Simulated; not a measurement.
# Structure types of BaO compared at 1.8 GPa

Structure types of BaO are relaxed in primitive cells with their symmetry kept at 1.8 GPa, on PAW files; LAPW relaxes the small cells further and takes the PAW cell for the others (marked *). The enthalpy is E + pV at zero temperature, without zero-point motion. Only the types listed were tried, and differences under about 5 meV/atom are mesh noise. The real phase may be another.

Level of theory: DFT with PBEsol, scalar-relativistic, in the program; Fermi–Dirac smearing of 0.05 eV, no spin polarisation. LAPW: all electrons, basis error target 0.5 meV/atom; PAW: frozen-core files, cutoff 420 eV.

k meshes: rocksalt 12×12×12, CsCl 10×10×10, zincblende 12×12×12, WC 12×12×10, wurtzite 9×9×5.

Spin–orbit coupling is left out, which matters for the heavy atoms. The PAW files were made under PBE.

```
start type               ends as          a, b, c (Å)  V (Å³/atom)  H − H(lowest), LAPW (meV/atom)
  rocksalt       rocksalt, Fm-3m  5.450, 5.450, 5.450        20.23                             0.0
      CsCl           CsCl, Pm-3m  3.254, 3.254, 3.254        17.24                           225.6
zincblende     zincblende, F-43m  5.801, 5.801, 5.801        24.41                               ?
        WC             WC, P-6m2  3.662, 3.662, 3.337        19.37                               ?
 wurtzite*  flat h-MgO, P6_3/mmc  4.449, 4.449, 5.478        23.47                            65.6
```

Task: Give the missing entry: row "zincblende", column "H − H(lowest), LAPW (meV/atom)".

Result: 114.6.

Task: What belongs in the row "WC", column "H − H(lowest), LAPW (meV/atom)"?

Result: 92.4.

Time and hardware: 10 timed runs behind this (inputs of 2 to 4 atoms) took 8.6 to 46 s of wall time each (median 19 s), on 2 threads of Intel Xeon Platinum 8488C (Sapphire Rapids). Launch command: `dft run input.yaml --threads 2 --pin off --max-ram 5120MiB --backend cpu --events-out ev --progress --plain --runs-dir out`. The hosts were shared, and the program was a development build.
